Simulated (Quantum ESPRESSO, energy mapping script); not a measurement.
## CrBr2: energy mapping under PBEsol+U (1.75 eV), QE, GBRV

Aim: the exchange couplings of CrBr2 from the energies of a few collinear orders, and the ordering temperature that they give.

Method: PBEsol with U = 1.75 eV on Cr d, ortho-atomic projectors; plane waves, U on orthogonalised atomic orbitals unless named otherwise, collinear spin, no spin–orbit coupling, in Quantum ESPRESSO 7.5.

## (1) Starting point

The structure is monoclinic, space group C2/m (No. 12). Conventional cell: a = 7.489 Å, b = 3.662 Å, c = 6.507 Å, α = 90.00°, β = 96.41°, γ = 90.00°. Nearest to Cr lie 6 Br at 2.55 to 3.20 Å. Br has 3 Cr at 2.55 to 3.20 Å nearest. Farther neighbours and most contacts between anions are not listed.

The cell comes from a database of computed structures, and need not be the one that the compound takes in experiment.

The U corrects the self-interaction that lets semilocal functionals spread d and f electrons too far. Its value here is typed, not computed. These runs use Quantum ESPRESSO.

## (2) Run 1 (parallel; cell A, 6 atoms)

The parallel order is the zero of energy for this cell and mesh.

The potential files are GBRV's for PBEsol; pw.x takes the functional from them.

pw.in

```
&control
  calculation = 'scf'
  prefix = 'pw'
  outdir = './tmp/'
  pseudo_dir = './pseudo/'
  verbosity = 'low'
/
&system
  ibrav = 0
  nat = 6
  ntyp = 2
  ecutwfc = 45
  ecutrho = 360
  nbnd = 44
  occupations = 'smearing'
  smearing = 'fd'
  degauss = 0.00367493
  nspin = 2
  starting_magnetization(1) = 0.2143
/
&electrons
  conv_thr = 1.5e-08
  electron_maxstep = 120
  mixing_beta = 0.3
  mixing_mode = 'plain'
/
ATOMIC_SPECIES
  Cr 51.9961 Cr.upf
  Br 79.9040 Br.upf
CELL_PARAMETERS angstrom
  3.74466900 -1.83105500 0.00000000
  0.72684700 0.00000000 -6.46594600
  3.74466900 5.49316500 0.00000000
ATOMIC_POSITIONS crystal
  Cr 0.00000000 0.00000000 0.00000000
  Cr 0.50000000 0.00000000 0.50000000
  Br 0.96866100 0.76677200 0.32288700
  Br 0.46866100 0.76677200 0.82288700
  Br 0.53133900 0.23322800 0.17711300
  Br 0.03133900 0.23322800 0.67711300
K_POINTS automatic
  6 4 4 0 0 0
HUBBARD {ortho-atomic}
U Cr-3d 1.75
```

Run with:

```sh
OMP_NUM_THREADS=1 mpirun -n 4 pw.x -nk 4 -in pw.in > pw.out
```

The program printed:

```text
Program PWSCF v.7.5 starts
[...]
unit-cell volume          =    1196.7502 (a.u.)^3
     number of atoms/cell      =            6
[...]
number of electrons       =        56.00
     number of Kohn-Sham states=           44
     kinetic-energy cutoff     =      45.0000  Ry
     charge density cutoff     =     360.0000  Ry
     scf convergence threshold =      1.5E-08
[...]
Exchange-correlation= SLA  PW   PSX  PSC
[...]
Hubbard projectors: ortho-atomic
     Hubbard parameters of DFT+U (Dudarev formulation) in eV:
[...]
atomic species   magnetization
[...]
2 Sym. Ops., with inversion, found
[...]
number of k points=    52  Fermi-Dirac smearing, width (Ry)=  0.0037
[...]
Number of occupied Hubbard levels =    6.8000
     Atomic wfc used for Hubbard projectors are orthogonalized
[...]
iteration #  1     ecut=    45.00 Ry     beta= 0.30
[...]
Number of occupied Hubbard levels =    8.9543
[...]
total energy              =    -512.92277969 Ry
     estimated scf accuracy    <       0.35219719 Ry
     total magnetization       =     8.00 Bohr mag/cell
     absolute magnetization    =     8.33 Bohr mag/cell
     iteration #  2     ecut=    45.00 Ry     beta= 0.30
[...]
total energy              =    -512.96088000 Ry
     estimated scf accuracy    <       0.08025602 Ry
     total magnetization       =     8.00 Bohr mag/cell
     absolute magnetization    =     8.30 Bohr mag/cell
     iteration #  3     ecut=    45.00 Ry     beta= 0.30
[...]
total energy              =    -512.98724123 Ry
     estimated scf accuracy    <       0.01630896 Ry
     total magnetization       =     8.00 Bohr mag/cell
     absolute magnetization    =     8.40 Bohr mag/cell
     iteration #  4     ecut=    45.00 Ry     beta= 0.30
[...]
total energy              =    -512.99262846 Ry
     estimated scf accuracy    <       0.00272875 Ry
     total magnetization       =     8.00 Bohr mag/cell
     absolute magnetization    =     8.45 Bohr mag/cell
     iteration #  5     ecut=    45.00 Ry     beta= 0.30
[...]
total energy              =    -512.99373179 Ry
     estimated scf accuracy    <       0.00036629 Ry
     total magnetization       =     8.00 Bohr mag/cell
     absolute magnetization    =     8.48 Bohr mag/cell
     iteration #  6     ecut=    45.00 Ry     beta= 0.30
[...]
total energy              =    -512.99388675 Ry
     estimated scf accuracy    <       0.00008479 Ry
     total magnetization       =     8.00 Bohr mag/cell
     absolute magnetization    =     8.50 Bohr mag/cell
     iteration #  7     ecut=    45.00 Ry     beta= 0.30
[...]
total energy              =    -512.99392356 Ry
     estimated scf accuracy    <       0.00001104 Ry
     total magnetization       =     8.00 Bohr mag/cell
     absolute magnetization    =     8.51 Bohr mag/cell
     iteration #  8     ecut=    45.00 Ry     beta= 0.30
[...]
total energy              =    -512.99393272 Ry
     estimated scf accuracy    <       0.00000594 Ry
     total magnetization       =     8.00 Bohr mag/cell
     absolute magnetization    =     8.52 Bohr mag/cell
     iteration #  9     ecut=    45.00 Ry     beta= 0.30
[...]
total energy              =    -512.99393388 Ry
     estimated scf accuracy    <       0.00000159 Ry
     total magnetization       =     8.00 Bohr mag/cell
     absolute magnetization    =     8.52 Bohr mag/cell
     iteration # 10     ecut=    45.00 Ry     beta= 0.30
[...]
total energy              =    -512.99393442 Ry
     estimated scf accuracy    <       0.00000029 Ry
     total magnetization       =     8.00 Bohr mag/cell
     absolute magnetization    =     8.52 Bohr mag/cell
     iteration # 11     ecut=    45.00 Ry     beta= 0.30
[...]
total energy              =    -512.99393483 Ry
     estimated scf accuracy    <       0.00000012 Ry
     total magnetization       =     8.00 Bohr mag/cell
     absolute magnetization    =     8.52 Bohr mag/cell
     iteration # 12     ecut=    45.00 Ry     beta= 0.30
[...]
total energy              =    -512.99393491 Ry
     estimated scf accuracy    <       0.00000003 Ry
     total magnetization       =     8.00 Bohr mag/cell
     absolute magnetization    =     8.52 Bohr mag/cell
     iteration # 13     ecut=    45.00 Ry     beta= 0.30
[...]
Magnetic moment per site  (integrated on atomic sphere of radius R)
     atom   1 (R=0.252)  charge= 12.0909  magn=  3.5636
     atom   2 (R=0.252)  charge= 12.0911  magn=  3.5636
     atom   3 (R=0.252)  charge=  4.8422  magn= -0.0364
     atom   4 (R=0.252)  charge=  4.8423  magn= -0.0364
     atom   5 (R=0.252)  charge=  4.8423  magn= -0.0364
     atom   6 (R=0.252)  charge=  4.8422  magn= -0.0364
     End of self-consistent calculation
     =================== HUBBARD OCCUPATIONS ===================
     ------------------------ ATOM    1 ------------------------
     Tr[ns(  1)] (up, down, total) =   4.22545  0.25688  4.48233
     Atomic magnetic moment for atom   1 =   3.96857
     SPIN  1
     eigenvalues:
       0.308  0.968  0.982  0.983  0.984
     eigenvectors (columns):
       0.000  0.041 -0.510 -0.001 -0.859
       0.000 -0.737  0.565  0.000 -0.370
       0.854 -0.000 -0.000  0.521 -0.001
      -0.000 -0.674 -0.649 -0.000  0.353
      -0.521 -0.000 -0.001  0.854 -0.001
     occupation matrix ns (before diag.):
       0.984  0.001 -0.000 -0.000  0.000
       0.001  0.975 -0.000 -0.007  0.000
      -0.000 -0.000  0.491  0.000  0.300
      -0.000 -0.007  0.000  0.976 -0.000
[...]
SPIN  2
     eigenvalues:
[...]
eigenvectors (columns):
[...]
occupation matrix ns (before diag.):
[...]
------------------------ ATOM    2 ------------------------
     Tr[ns(  2)] (up, down, total) =   4.22545  0.25688  4.48234
     Atomic magnetic moment for atom   2 =   3.96857
     SPIN  1
     eigenvalues:
[...]
eigenvectors (columns):
[...]
occupation matrix ns (before diag.):
[...]
SPIN  2
     eigenvalues:
[...]
eigenvectors (columns):
[...]
occupation matrix ns (before diag.):
       0.023 -0.004 -0.000  0.002 -0.000
      -0.004  0.032 -0.000  0.009 -0.000
      -0.000 -0.000  0.112 -0.000 -0.057
       0.002  0.009 -0.000  0.034  0.000
      -0.000 -0.000 -0.057  0.000  0.056
     Number of occupied Hubbard levels =    8.9647
     Number of k-points >= 100: set verbosity='high' to print the bands.
     the Fermi energy is     4.5617 ev
!    total energy              =    -512.99393498 Ry
     estimated scf accuracy    <          8.3E-09 Ry
     smearing contrib. (-TS)   =      -0.00000008 Ry
     internal energy E=F+TS    =    -512.99393490 Ry
     The total energy is F=E-TS. E is the sum of the following terms:
     one-electron contribution =    -348.40009442 Ry
     hartree contribution      =     188.60246624 Ry
     xc contribution           =    -123.45769224 Ry
     ewald contribution        =    -229.80619960 Ry
     Hubbard energy            =       0.06758513 Ry
     total magnetization       =     8.00 Bohr mag/cell
     absolute magnetization    =     8.52 Bohr mag/cell
     convergence has been achieved in  13 iterations
=------------------------------------------------------------------------------=
   JOB DONE.
=------------------------------------------------------------------------------=
```

Elapsed: 4.3 min, on 4 MPI ranks of Arm Neoverse V1, shared host; peak memory 1.4 GiB; 17 min of CPU time.

Spin moment in the sphere by atom:

```
atom  spin moment in the sphere (μB)
 Cr1                            3.56
 Cr2                            3.56
 Br3                           -0.04
 Br4                           -0.04
 Br5                           -0.04
 Br6                           -0.04
```

The run ends ferromagnetic.

## (3) Compensated +− start in cell A (6 atoms)

This order reverses 2 of the 2 neighbours at 3.66 Å, 2 of the 4 neighbours at 4.17 Å and 0 of the 2 neighbours at 6.51 Å, counted for an average magnetic atom.

Changes to pw.in since step 2:

```diff
@@ -10,6 +10,6 @@
   nat = 6
-  ntyp = 2
+  ntyp = 3
   ecutwfc = 45
   ecutrho = 360
-  nbnd = 44
+  nbnd = 40
   occupations = 'smearing'
@@ -19,2 +19,3 @@
   starting_magnetization(1) = 0.2143
+  starting_magnetization(2) = -0.2143
 /
@@ -27,3 +28,4 @@
 ATOMIC_SPECIES
-  Cr 51.9961 Cr.upf
+  Cr1 51.9961 Cr.upf
+  Cr2 51.9961 Cr.upf
   Br 79.9040 Br.upf
@@ -34,4 +36,4 @@
 ATOMIC_POSITIONS crystal
-  Cr 0.00000000 0.00000000 0.00000000
-  Cr 0.50000000 0.00000000 0.50000000
+  Cr1 0.00000000 0.00000000 0.00000000
+  Cr2 0.50000000 0.00000000 0.50000000
   Br 0.96866100 0.76677200 0.32288700
@@ -43,2 +45,3 @@
 HUBBARD {ortho-atomic}
-U Cr-3d 1.75
+U Cr1-3d 1.75
+U Cr2-3d 1.75
```

The program printed:

```text
[banner, memory and clock lines left out]
Program PWSCF v.7.5 starts
[...]
unit-cell volume          =    1196.7502 (a.u.)^3
     number of atoms/cell      =            6
[...]
number of electrons       =        56.00
     number of Kohn-Sham states=           40
     kinetic-energy cutoff     =      45.0000  Ry
     charge density cutoff     =     360.0000  Ry
     scf convergence threshold =      1.5E-08
[...]
Exchange-correlation= SLA  PW   PSX  PSC
[...]
Hubbard projectors: ortho-atomic
     Hubbard parameters of DFT+U (Dudarev formulation) in eV:
[...]
atomic species   magnetization
[...]
2 Sym. Ops., with inversion, found
[...]
number of k points=    52  Fermi-Dirac smearing, width (Ry)=  0.0037
[...]
Number of occupied Hubbard levels =    6.8000
     Atomic wfc used for Hubbard projectors are orthogonalized
[...]
iteration #  1     ecut=    45.00 Ry     beta= 0.30
[...]
Number of occupied Hubbard levels =    8.9945
[...]
total energy              =    -512.93080779 Ry
     estimated scf accuracy    <       0.32887986 Ry
     total magnetization       =     0.00 Bohr mag/cell
     absolute magnetization    =     8.17 Bohr mag/cell
     iteration #  2     ecut=    45.00 Ry     beta= 0.30
[...]
total energy              =    -512.95883911 Ry
     estimated scf accuracy    <       0.08623474 Ry
     total magnetization       =    -0.00 Bohr mag/cell
     absolute magnetization    =     8.17 Bohr mag/cell
     iteration #  3     ecut=    45.00 Ry     beta= 0.30
[...]
total energy              =    -512.98423345 Ry
     estimated scf accuracy    <       0.01706496 Ry
     total magnetization       =     0.00 Bohr mag/cell
     absolute magnetization    =     8.31 Bohr mag/cell
[...]
total energy              =    -512.99517971 Ry
[...]
iteration # 13     ecut=    45.00 Ry     beta= 0.30
[...]
total energy              =    -512.99517987 Ry
     estimated scf accuracy    <       0.00000004 Ry
     total magnetization       =    -0.00 Bohr mag/cell
     absolute magnetization    =     8.43 Bohr mag/cell
     iteration # 14     ecut=    45.00 Ry     beta= 0.30
[...]
Magnetic moment per site  (integrated on atomic sphere of radius R)
     atom   1 (R=0.252)  charge= 12.0896  magn=  3.5449
     atom   2 (R=0.252)  charge= 12.0898  magn= -3.5450
     atom   3 (R=0.252)  charge=  4.8419  magn= -0.0118
     atom   4 (R=0.252)  charge=  4.8420  magn=  0.0118
     atom   5 (R=0.252)  charge=  4.8420  magn=  0.0118
     atom   6 (R=0.252)  charge=  4.8419  magn= -0.0118
     End of self-consistent calculation
     =================== HUBBARD OCCUPATIONS ===================
     ------------------------ ATOM    1 ------------------------
     Tr[ns(  1)] (up, down, total) =   4.22157  0.26442  4.48599
     Atomic magnetic moment for atom   1 =   3.95716
     SPIN  1
     eigenvalues:
       0.308  0.968  0.980  0.983  0.983
     eigenvectors (columns):
      -0.000  0.047 -0.536 -0.777  0.326
      -0.006 -0.784  0.502 -0.323  0.168
[...]
occupation matrix ns (before diag.):
[...]
SPIN  2
     eigenvalues:
[...]
eigenvectors (columns):
[...]
occupation matrix ns (before diag.):
[...]
------------------------ ATOM    2 ------------------------
     Tr[ns(  2)] (up, down, total) =   0.26442  4.22157  4.48599
     Atomic magnetic moment for atom   2 =  -3.95716
     SPIN  1
     eigenvalues:
[...]
eigenvectors (columns):
[...]
occupation matrix ns (before diag.):
[...]
SPIN  2
     eigenvalues:
[...]
eigenvectors (columns):
[...]
occupation matrix ns (before diag.):
[...]
-0.001 -0.006 -0.001  0.976  0.001
       0.000  0.002  0.301  0.001  0.798
     Number of occupied Hubbard levels =    8.9720
     Number of k-points >= 100: set verbosity='high' to print the bands.
     the Fermi energy is     4.4904 ev
!    total energy              =    -512.99517990 Ry
     estimated scf accuracy    <          2.1E-09 Ry
     smearing contrib. (-TS)   =      -0.00000001 Ry
     internal energy E=F+TS    =    -512.99517989 Ry
     The total energy is F=E-TS. E is the sum of the following terms:
     one-electron contribution =    -348.38205490 Ry
     hartree contribution      =     188.57231024 Ry
     xc contribution           =    -123.44821413 Ry
     ewald contribution        =    -229.80619960 Ry
     Hubbard energy            =       0.06897849 Ry
     total magnetization       =     0.00 Bohr mag/cell
     absolute magnetization    =     8.43 Bohr mag/cell
     convergence has been achieved in  14 iterations
```

Elapsed: 4.5 min, on 4 MPI ranks; peak memory 1.4 GiB.

Spin moment in the sphere by atom:

```
atom  spin moment in the sphere (μB)
 Cr1                            3.54
 Cr2                           -3.54
 Br3                           -0.01
 Br4                            0.01
 Br5                            0.01
 Br6                           -0.01
```

The run ends antiferromagnetic, 8.47 meV a magnetic atom below the parallel order of its cell, a difference that unlike orbital or electronic states can set, not exchange alone.

## (4) Parallel start in cell B (6 atoms)

The parallel order again, as the reference for this cell.

This run holds the same structure in another cell (a 4.168 → 3.662 Å, b 6.507 → 7.367 Å, c 6.648 → 7.489 Å, α 86.4 → 114.2°, β 81.8 → 90.0°, γ 84.2 → 104.4°).

pw.in

```
&control
  calculation = 'scf'
  prefix = 'pw'
  outdir = './tmp/'
  pseudo_dir = './pseudo/'
  verbosity = 'low'
/
&system
  ibrav = 0
  nat = 6
  ntyp = 2
  ecutwfc = 45
  ecutrho = 360
  nbnd = 44
  occupations = 'smearing'
  smearing = 'fd'
  degauss = 0.00367493
  nspin = 2
  starting_magnetization(1) = 0.2143
/
&electrons
  conv_thr = 1.5e-08
  electron_maxstep = 120
  mixing_beta = 0.3
  mixing_mode = 'plain'
/
ATOMIC_SPECIES
  Cr 51.9961 Cr.upf
  Br 79.9040 Br.upf
CELL_PARAMETERS angstrom
  0.00000000 -3.66211000 0.00000000
  -3.01782200 1.83105500 -6.46594600
  7.48933800 0.00000000 0.00000000
ATOMIC_POSITIONS crystal
  Cr 0.00000000 0.00000000 0.00000000
  Cr 0.50000000 0.00000000 0.50000000
  Br 0.88338600 0.76677200 0.52916000
  Br 0.38338600 0.76677200 0.02916000
  Br 0.61661400 0.23322800 0.97084000
  Br 0.11661400 0.23322800 0.47084000
K_POINTS automatic
  7 7 4 0 0 0
HUBBARD {ortho-atomic}
U Cr-3d 1.75
```

The program printed:

```text
[banner, memory and clock lines left out]
Program PWSCF v.7.5 starts
[...]
unit-cell volume          =    1196.7502 (a.u.)^3
     number of atoms/cell      =            6
[...]
number of electrons       =        56.00
     number of Kohn-Sham states=           44
     kinetic-energy cutoff     =      45.0000  Ry
     charge density cutoff     =     360.0000  Ry
[...]
The total energy is F=E-TS. E is the sum of the following terms:
     one-electron contribution =    -348.39952483 Ry
     hartree contribution      =     188.60180911 Ry
     xc contribution           =    -123.45759237 Ry
     ewald contribution        =    -229.80619960 Ry
     Hubbard energy            =       0.06758214 Ry
     total magnetization       =     8.00 Bohr mag/cell
     absolute magnetization    =     8.52 Bohr mag/cell
     convergence has been achieved in  13 iterations
[key lines of the parts left out:]
!    total energy              =    -512.99392562 Ry
the Fermi energy is     4.5634 ev
```

Elapsed: 4.3 min, on 4 MPI ranks; peak memory 1.6 GiB; 17 min of CPU time.

The run ends ferromagnetic. For each magnetic atom its energy differs from the parallel run of the first cell by 0.06 meV, an error that one common reference would have brought in.

[end of part 1 of 2]

[Logs and program files are shortened in this print: banners, set-up blocks, solver, clock and traceback lines can be left out without a mark of their own.]

[Logs are printed without paths, hosts, clocks, repeated set-up lines and the standing remarks that a program may print on its own settings, such as how far it seeks lower states.]

[Hosts, paths, dates, database ids (printed as entryN), source tags and the programs' standing remarks are cut or masked in the printed files.]

[Where a cell is said to come from a database of computed structures, the database is the Materials Project.]
